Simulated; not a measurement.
Structure: an ordered 6-atom cell of Al₃SbP₂ on the zincblende lattice (I-4m2), at its r2SCAN minimum. The symmetry is I-4m2 (No. 119, tetragonal); conventional cell a = 4.035 Å, c = 17.113 Å, 23.22 Å³ an atom. P is surrounded by 4 Al at 2.41 Å; Al is surrounded by 4 P at 2.41 Å; Al is surrounded by 2 P at 2.41 Å and 2 Sb at 2.60 Å; Sb is surrounded by 4 Al at 2.60 Å.

```
CELL_PARAMETERS angstrom
-2.01760 2.01760 8.55639
2.01760 -2.01760 8.55639
2.01760 2.01760 -8.55639
ATOMIC_POSITIONS crystal
P 0.17333 0.17333 0.00000
Al 0.75000 0.25000 0.50000
P 0.82667 0.82667 0.00000
Al 0.40375 0.90375 0.50000
Sb 0.50000 0.50000 0.00000
Al 0.09625 0.59625 0.50000
```

4 runs of a PAW code on this cell differ in the functional (and in the settings that go with it). Levels are in eV from each run's valence top; v1 is the last filled band, c1 the first empty one.

Run A, mean stress -0.3 GPa (compression positive):

| point | v2 | v1 | c1 | c2 |
| --- | --- | --- | --- | --- |
| Γ | 0.00 | 0.00 | 2.55 | 2.61 |
| X | -2.73 | -2.63 | 2.28 | 3.03 |
| P | -2.91 | -2.68 | 2.60 | 3.09 |
| N | -1.34 | -0.03 | 3.04 | 3.83 |

Run B, mean stress -0.2 GPa (compression positive):

| point | v2 | v1 | c1 | c2 |
| --- | --- | --- | --- | --- |
| Γ | 0.00 | 0.00 | 1.89 | 1.95 |
| X | -2.69 | -2.59 | 1.63 | 2.36 |
| P | -2.86 | -2.64 | 1.94 | 2.42 |
| N | -1.32 | -0.02 | 2.38 | 3.15 |

Run C, mean stress +1.3 GPa (compression positive):

| point | v2 | v1 | c1 | c2 |
| --- | --- | --- | --- | --- |
| Γ | 0.00 | 0.00 | 1.24 | 1.34 |
| X | -2.45 | -2.38 | 1.05 | 1.73 |
| P | -2.61 | -2.44 | 1.34 | 1.82 |
| N | -1.20 | -0.03 | 1.67 | 2.40 |

Run D, mean stress 0.0 GPa (compression positive):

| point | v2 | v1 | c1 | c2 |
| --- | --- | --- | --- | --- |
| Γ | 0.00 | 0.00 | 1.58 | 1.64 |
| X | -2.56 | -2.49 | 1.33 | 2.03 |
| P | -2.73 | -2.55 | 1.63 | 2.11 |
| N | -1.27 | -0.02 | 2.09 | 2.79 |

Q: Match the runs to PBE, r2SCAN, HSE06, PBE0.

A: A is PBE0, B is HSE06, C is PBE, D is r2SCAN. In order of the gap: PBE 1.05, r2SCAN 1.33, HSE06 1.63, PBE0 2.28 eV.

(Calculated; spin-unpolarised; the phase may be known or hypothetical.)

Spin-orbit coupling is left out, which matters wherever the heavy atoms make up the band edges.

The stress of a hybrid is loosely converged in these runs.

Wall times with 6 atoms in the input: PBE band structure, 11 s; r2SCAN single point, 18 s; PBE relaxation, 34 s; r2SCAN relaxation, 48 s; HSE06 single point, 4.5 min; PBE0 single point, 4.7 min. They ran on 4 threads of Arm Neoverse V2. Launch command: `dft run input.yaml --threads 4 --pin off --max-ram 6451MiB --backend cpu --events-out ev --progress --plain --runs-dir out`. Each time covers all that its run computed. The hosts were shared, and the program was a development build.
